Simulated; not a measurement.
N started on a F site in rocksalt LiF, 64 atoms, charge +1

Level of theory: DFT, PBEsol, PAW, plane waves.

Command:

```sh
dft run in.yaml --threads 8 --pin off --max-ram 118750MiB --runs-dir r --events-out ev --progress --plain --backend cuda --devices 0, --max-vram 170GiB
```

The input less its lattice and atoms (starting moments on atoms near the defect: 1 μB in all):

```yaml
crystal:
  symmetry: { detect: false }
kpoints:
  mp_grid: { grid: [1, 1, 1], shift: [0.25, 0.25, 0.25] }
hamiltonian:
  xc: pbesol
total_charge: 1
magnetization:
  spin_polarized: true
  initial_magnetization: 1
  spin_locking: { lock_magnetization: hard }
scf:
  occupations: { method: fermi_dirac, width: 0.01 }
relax:
  f_tol: 0.03
  max_steps: 80
  escape_saddle: false
  adjacent_minimum: "off"
output:
  forces: true
  eigenvalues: true
  populations: true
  charged_corrections: { epsilon: 9 }
```

Start:

```
F N Li
1.0
     8.01519    0.00000    0.00000
     0.00000    8.01519    0.00000
     0.00000    0.00000    8.01519
F N Li
31 1 32
Cartesian
  2.0027 0.0146 8.0081
  1.9881 8.0018 4.0412
  1.9896 4.0089 0.0385
  5.9869 0.0213 8.0071
  6.0206 7.9854 4.0262
  5.9984 4.0124 8.0125
  6.0436 4.0256 3.9860
  0.0197 2.0078 7.9973
  8.0045 2.0234 4.0164
  8.0077 5.9914 8.0082
  0.0092 6.0478 4.0163
  4.0142 1.9769 8.0151
  3.9910 2.0127 4.0248
  3.9967 5.9676 7.9892
  4.0395 6.0096 4.0023
  0.0299 8.0108 1.9903
  8.0017 0.0245 6.0218
  0.0088 4.0177 1.9907
  0.0005 4.0000 6.0198
  4.0038 0.0184 1.9980
  4.0031 7.9900 6.0126
  4.0539 3.9813 1.9874
  3.9965 4.0056 5.9977
  1.9993 2.0136 2.0100
  1.9786 2.0476 6.0409
  2.0162 5.9880 1.9937
  2.0186 6.0178 6.0059
  5.9887 1.9899 2.0467
  6.0113 2.0173 6.0212
  6.0164 6.0069 1.9893
  6.0129 6.0114 6.0023
  2.0316 4.0310 3.9939
  0.0020 8.0060 7.9880
  8.0097 8.0137 4.0069
  7.9896 3.9846 7.9959
  7.9777 3.9989 4.0239
  3.9954 0.0046 7.9971
  4.0203 8.0149 3.9921
  4.0180 4.0092 0.0152
  4.0100 3.9926 3.9910
  1.9716 2.0172 0.0036
  1.9799 2.0127 3.9995
  1.9905 6.0168 0.0218
  2.0032 5.9950 3.9956
  6.0239 1.9980 7.9899
  6.0075 2.0144 4.0233
  6.0227 6.0043 8.0063
  6.0052 6.0082 3.9964
  2.0074 7.9886 2.0378
  1.9957 7.9733 6.0405
  1.9926 4.0330 2.0048
  1.9988 3.9876 6.0165
  6.0290 8.0019 2.0130
  6.0175 7.9786 6.0328
  6.0288 4.0160 2.0260
  5.9742 4.0368 6.0005
  0.0089 2.0229 1.9928
  0.0288 2.0022 6.0342
  7.9972 6.0223 2.0339
  8.0129 5.9881 6.0288
  3.9605 1.9984 1.9996
  4.0114 2.0329 6.0012
  3.9948 5.9798 2.0071
  4.0187 6.0036 6.0158
```

Steps:

| step | energy less the first (eV) | largest force component (eV/Å) |
| --- | --- | --- |
| start | 0.000 | 1.451 |
| 1 | -0.606 | 0.965 |
| 2 | -1.046 | 0.071 |
| 3 | -1.055 | 0.046 |
| 4 | -1.056 | 0.007 |

A structure on the way, about -0.61 eV from the start:

```xyz
64
Lattice="8.0152 0.0000 0.0000 0.0000 8.0152 0.0000 0.0000 0.0000 8.0152" Properties=species:S:1:pos:R:3 pbc="T T T"
F     2.0058    0.0028    7.9989
F     1.9916    8.0070    4.0224
F     1.9987    4.0033    0.0234
F     5.9992    0.0108    8.0046
F     6.0183    7.9917    4.0161
F     6.0073    4.0072    0.0009
F     6.0277    4.0246    3.9961
F     0.0129    2.0159    8.0063
F     0.0152    2.0254    4.0149
F     8.0148    6.0011    8.0021
F     0.0113    6.0176    4.0068
F     4.0033    1.9982    8.0118
F     3.9891    2.0220    4.0240
F     3.9977    5.9833    8.0003
F     4.0105    5.9929    4.0021
F     0.0199    8.0070    2.0003
F     8.0112    0.0160    6.0235
F     0.0109    4.0113    2.0152
F     0.0183    4.0049    6.0076
F     3.9897    0.0149    2.0109
F     4.0027    7.9965    6.0119
F     4.0218    3.9942    2.0105
F     3.9907    4.0042    5.9877
F     2.0086    2.0299    2.0253
F     1.9844    2.0477    6.0201
F     2.0168    5.9874    2.0085
F     2.0080    5.9959    5.9929
F     6.0075    1.9986    2.0370
F     6.0093    2.0188    6.0068
F     6.0153    6.0111    2.0023
F     6.0094    6.0039    6.0091
N     2.0264    4.0272    3.9951
Li    0.0036    8.0133    7.9961
Li    8.0099    8.0047    4.0131
Li    7.9987    3.9951    8.0029
Li    7.9213    3.9893    4.0274
Li    4.0056    0.0191    8.0028
Li    4.0187    8.0111    4.0009
Li    4.0230    4.0201    0.0199
Li    4.0666    3.9918    3.9978
Li    1.9730    2.0099    0.0016
Li    1.9906    1.9487    4.0015
Li    1.9959    6.0078    0.0168
Li    1.9955    6.0591    4.0000
Li    6.0129    1.9908    7.9853
Li    6.0202    2.0113    4.0123
Li    6.0232    6.0028    0.0014
Li    5.9926    6.0119    4.0056
Li    1.9986    8.0001    2.0222
Li    2.0022    7.9680    6.0249
Li    1.9838    4.0331    1.9396
Li    2.0047    3.9856    6.0775
Li    6.0163    8.0117    2.0030
Li    6.0186    7.9824    6.0277
Li    6.0153    4.0164    2.0261
Li    5.9825    4.0289    6.0102
Li    0.0099    2.0109    1.9926
Li    0.0196    1.9953    6.0380
Li    7.9914    6.0214    2.0169
Li    8.0040    5.9950    6.0264
Li    3.9843    1.9970    1.9899
Li    4.0178    2.0216    6.0097
Li    4.0042    5.9961    2.0024
Li    4.0148    6.0125    6.0256
```

End:

```
F N Li
1.0
     8.01519    0.00000    0.00000
     0.00000    8.01519    0.00000
     0.00000    0.00000    8.01519
F N Li
31 1 32
Direct
  0.24981 0.99981 0.00019
  0.24981 0.99982 0.50019
  0.24981 0.49982 0.00019
  0.74981 0.99982 0.00019
  0.74981 0.99982 0.50019
  0.74981 0.49981 0.00019
  0.74982 0.49982 0.50019
  0.00107 0.25098 0.00021
  0.00332 0.25340 0.50019
  0.00108 0.74864 0.00019
  0.00343 0.74609 0.50019
  0.49855 0.25099 0.00019
  0.49619 0.25354 0.50019
  0.49855 0.74865 0.00017
  0.49630 0.74622 0.50019
  0.00110 0.99980 0.25148
  0.00110 0.99981 0.74891
  0.00330 0.49981 0.25368
  0.00321 0.49980 0.74679
  0.49853 0.99982 0.25147
  0.49852 0.99983 0.74890
  0.49641 0.49982 0.25359
  0.49632 0.49982 0.74670
  0.24980 0.25343 0.25372
  0.24980 0.25351 0.74660
  0.24982 0.74612 0.25378
  0.24982 0.74620 0.74666
  0.74982 0.25099 0.25146
  0.74980 0.25098 0.74893
  0.74982 0.74865 0.25145
  0.74980 0.74864 0.74892
  0.24984 0.49983 0.50017
  0.99821 0.99982 0.00021
  0.99628 0.99999 0.50018
  0.99610 0.49979 0.00030
  0.97681 0.49961 0.50017
  0.50141 0.99980 0.00018
  0.50334 0.99964 0.50019
  0.50351 0.49983 0.00009
  0.52283 0.49999 0.50021
  0.24980 0.24617 0.00036
  0.24964 0.22703 0.50005
  0.24984 0.75345 0.00003
  0.24997 0.77261 0.50032
  0.74982 0.24821 0.00022
  0.74998 0.24617 0.50017
  0.74979 0.75142 0.00017
  0.74965 0.75344 0.50019
  0.24981 0.99999 0.24666
  0.24983 0.99964 0.75372
  0.24977 0.49965 0.22718
  0.24983 0.49997 0.77319
  0.74982 0.99984 0.24859
  0.74979 0.99979 0.75179
  0.74993 0.49980 0.24649
  0.74970 0.49983 0.75390
  0.99926 0.24938 0.24964
  0.99917 0.24934 0.75079
  0.99920 0.75025 0.24958
  0.99924 0.75025 0.75080
  0.50038 0.24938 0.24958
  0.50042 0.24938 0.75080
  0.50044 0.75028 0.24960
  0.50036 0.75024 0.75073
```

The calculation finished and met its thresholds.

Time: 5.5 s of wall time on one NVIDIA GB200 with 8 processor threads, on a host shared with other runs; peak host memory 1.6 GiB.

Question: How much energy did the relaxation gain, and which atom moved most?

Answer: 1.06 eV in 4 steps, from a start with small random displacements; atom 44 (Li) moved 0.20 Å, the median atom 0.04 Å (drift of the whole cell removed).

The moment started at 1 μB and ended at 1.0 μB; no other spin state is shown. The one k point has no symmetry partners, which can distort the end along one axis.
